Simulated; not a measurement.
Below is a relaxed structure of HfSnO4. The cell was found from a structure generator's guess, not taken from experiment.

All numbers below come from DFT PBE, scalar-relativistic, plane waves, PAW. Cutoff 420 eV, Γ-centred mesh, Gaussian smearing, no spin polarisation.

```xyz
6
Lattice="3.5563 0.0000 0.0000 0.0219 3.7460 0.0000 0.2699 1.0016 5.4690" Properties=species:S:1:pos:R:3 pbc="T T T"
Hf    1.9570    2.1171    2.6641
Sn    3.4585    0.2593    0.0622
O     1.9912    4.0181    1.7907
O     0.0863    2.1149    0.9769
O     3.7297    2.4346    3.6190
O     1.9539    0.9248    4.5598
```

The zero of energy is the elements' standard structures at the same level (O₂ as a molecule); no fitted shifts are applied. The references include grey tin.

Problem. Find its symmetry and describe it.

Solution. P1 (No. 1). Conventional cell: a = 3.556 Å, b = 3.746 Å, c = 5.567 Å, α = 79.6°, β = 87.2°, γ = 89.7°. Around Hf lie 4 O at 2.04–2.09 Å, 1 O at 2.24 Å, 1 O at 2.38 Å and 1 O at 2.52 Å; Sn is surrounded by 4 O at 2.05–2.11 Å, 2 O at 2.24–2.28 Å and 1 O at 2.69 Å; O on its first site has 2 Hf at 2.04–2.09 Å, 1 Sn at 2.28 Å, 4 O at 2.62–2.76 Å and 1 Sn at 2.69 Å; O on its second site has 2 Sn at 2.08–2.11 Å and 2 Hf at 2.38–2.52 Å; 2 more sites not described.

Problem. What is its formation energy per atom?

Solution. −2.443 eV/atom. It lies below the elements, which doesn't yet make it stable against other compounds or structures.

Problem. Is it a metal?

Solution. No, the gap on the 8×8×6 mesh is 2.02 eV.

The last run used an 8×8×6 mesh (in the run's order of axes) for its 6-atom cell and Gaussian smearing of 0.02 eV. These runs have no spin–orbit coupling, which can matter for Hf. Kohn–Sham gaps at this level usually fall short of measured ones. A later test with randomly moved atoms came back to the same energy, though modes that don't fit the test's cell weren't probed.

Wall times with 6 atoms in the input, where recorded: PBE single point, 2.4 s; PBE cell relaxation, 14 s. They ran on 4 threads of AMD EPYC 9R45 (Zen 5). Launch command: `dft run input.yaml --threads 4 --pin off --max-ram 8192MiB --backend cpu --events-out ev --progress --plain --runs-dir out`. This isn't a like-for-like benchmark. The hosts were shared with other jobs. The program was a development build.
